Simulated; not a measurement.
## Order or clustering in the alloy of InAs and InSb, share of InSb 0.750

Calculated with an electronic-structure code (density functional theory, PAW, plane waves); no spin–orbit coupling unless a column names it. Zincblende supercells of 64 atoms, In32Sb24As8, each with another arrangement on the 32 mixed sites. Volume and atoms (shape held) were relaxed with PBEsol at the single k point (¼, ¼, ¼) without its symmetry partners. A random alloy has 0.375 of its neighbour pairs on the mixed sites unlike.

| cell | made as | unlike share, first neighbours | second neighbours |
| --- | --- | --- | --- |
| A | clustered | 0.312 | 0.375 |
| B | unlike neighbours preferred | 0.458 | 0.333 |
| C | quasirandom | 0.375 | 0.417 |
| D | random | 0.406 | 0.375 |
| E | random | 0.396 | 0.333 |

Problem. Which arrangement is likely lowest, and does the alloy prefer like or unlike neighbours?

Solution. PBEsol: B.

| cell | PBEsol (meV per atom above the lowest) | volume per atom (Å³) |
| --- | --- | --- |
| A | 4.6 | 32.92 |
| B | 0.0 | 32.89 |
| C | 4.6 | 32.92 |
| D | 3.6 | 32.92 |
| E | 3.1 | 32.91 |

By PBEsol the spread is 0.30 eV for the cell, 37 meV per atom of the rarer kind; kT is 26 meV at 300 K and 86 meV at 1000 K. No preference is resolved: the energy doesn't follow the share of unlike first neighbours alone.

One sample of each arrangement in one small cell. Such cells bear on short-range order within one coherent crystal, not on whether the alloy separates into two; ordered cells could also gain by a change of shape or angles that was held.

Time and hardware: 5 timed runs behind this (inputs of 64 atoms) took 6.3 to 13 s of wall time each (median 12 s), on one NVIDIA GB200 or GB300 GPU, with 8 threads of Arm Neoverse V2. Launch command of the longest: `dft run in.yaml --threads 8 --pin off --max-ram 118750MiB --runs-dir r --events-out ev --progress --plain --backend cuda --devices 0,`. The hosts were shared with other jobs. The program was a development build.
